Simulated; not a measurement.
Polymorphs and borrowed structures of MgTl2O4

MgTl2O4 was placed in 7 structures, borrowed from other compounds or built from prototypes, and relaxed with PBEsol and then r2SCAN+rVV10 in a plane-wave code, symmetry kept. Energies are static, from a final single point; gaps are the least over its mesh and special points. The cells were built from prototypes, so some may not be known phases; spin polarisation is off.

```
                  start  ends in  volume (Å³/atom)  energy, r2SCAN+rVV10 (meV/atom)  gap, r2SCAN+rVV10 (eV)    shaken (PBEsol)
 SrAl2Te4 type (No. 97)     I422             13.55                              430                    0.03      falls 491 meV
CdIn2Se4 type (No. 111)    P-42m             15.74                               39                    0.49  returns (7 atoms)
MgIn2Se4 type (No. 166)     R-3m             14.39                                0                    0.22  returns (7 atoms)
  CdGa2S4 type (No. 82)      I-4             17.10                               45                    0.83      falls 112 meV
   NaMn2O4 type (No. 2)     P2/m             13.57                               27                    0.38      falls 146 meV
ScTi2Ga4 type (No. 139)   I4/mmm             13.00                              344                   metal      falls 346 meV
  CaY2Te4 type (No. 10)     P2/m             13.57                               27                    0.38      falls 146 meV
```
Energies count from the lowest cell; the last column tells what a randomly displaced small cell does when relaxed without symmetry, which tests only the distortions that fit it.

Of the symmetric cells the lowest is the one started from MgIn2Se4 type (No. 166), which ends in R-3m (No. 166), 27 meV an atom below the next (NaMn2O4 type (No. 2)). With PBEsol alone and the shaken cells counted, the lowest of the cells computed is the shaken one from CaY2Te4 type (No. 10) (C2/m), about 120 meV an atom below the lowest symmetric cell, that from MgIn2Se4 type (No. 166). Other structures, not tried here, could lie lower.

The start from CaY2Te4 type (No. 10) relaxes into the same structure as NaMn2O4 type (No. 2). The cells shaken are PBEsol's, whose volumes can differ from those tabled by ten per cent. The falls are PBEsol's, in meV an atom on the shaken cell's own mesh; a cell that falls isn't a minimum, and its place in the table may change once it distorts.

The cells in order of energy (the first three):
- MgIn2Se4 type (No. 166): R-3m, 14.39 Å³ an atom. Mg has 6 O at 2.23 Å; Tl has 4 O at 2.09–2.16 Å; O has 3 Tl at 2.16 Å; O has 1 Tl at 2.09 Å and 3 Mg at 2.23 Å.
- NaMn2O4 type (No. 2): P2/m, 13.57 Å³ an atom. Mg has 6 O at 2.21–2.23 Å; Tl has 6 O at 2.20–2.25 Å; Tl has 6 O at 2.19–2.44 Å; O has 3 Tl at 2.19–2.25 Å and 1 Mg at 2.23 Å; O has 3 Tl at 2.20–2.44 Å and 2 Mg at 2.21 Å.
- CdIn2Se4 type (No. 111): P-42m, 15.74 Å³ an atom. Mg is surrounded by 4 O at 1.94 Å; Tl is surrounded by 4 O at 2.16 Å; O is surrounded by 1 Mg at 1.94 Å and 2 Tl at 2.16 Å.

The lowest symmetric cell:
```
CELL_PARAMETERS angstrom
1.74861 1.00956 9.51133
-1.74861 1.00956 9.51133
0.00000 -2.01912 9.51133
ATOMIC_POSITIONS crystal
Mg 0.00000 0.00000 0.00000
Tl 0.77324 0.77324 0.77324
Tl 0.22676 0.22676 0.22676
O 0.86637 0.86637 0.86637
O 0.70005 0.70005 0.70005
O 0.13363 0.13363 0.13363
O 0.29995 0.29995 0.29995
```

Spin-orbit coupling is left out; in compounds of Pb, Bi, Tl or Hg it can lower a gap by up to about 1 eV, split its edges or invert the bands.

Wall-clock times with 7 atoms in the input: r2SCAN+rVV10 single point (7 runs), 12 to 25 s each; PBEsol relaxation (14 runs), 20 s to 6.8 min each; r2SCAN+rVV10 relaxation (7 runs), 23 to 74 s each. They ran on 4 threads of Arm Neoverse V1 or Arm Neoverse V2. Launch command: `dft run input.yaml --threads 4 --pin off --max-ram 4608MiB --backend cpu --events-out ev --progress --plain --runs-dir out`. This isn't a like-for-like benchmark. The hosts were shared, so the times are rough. The program was a development build.
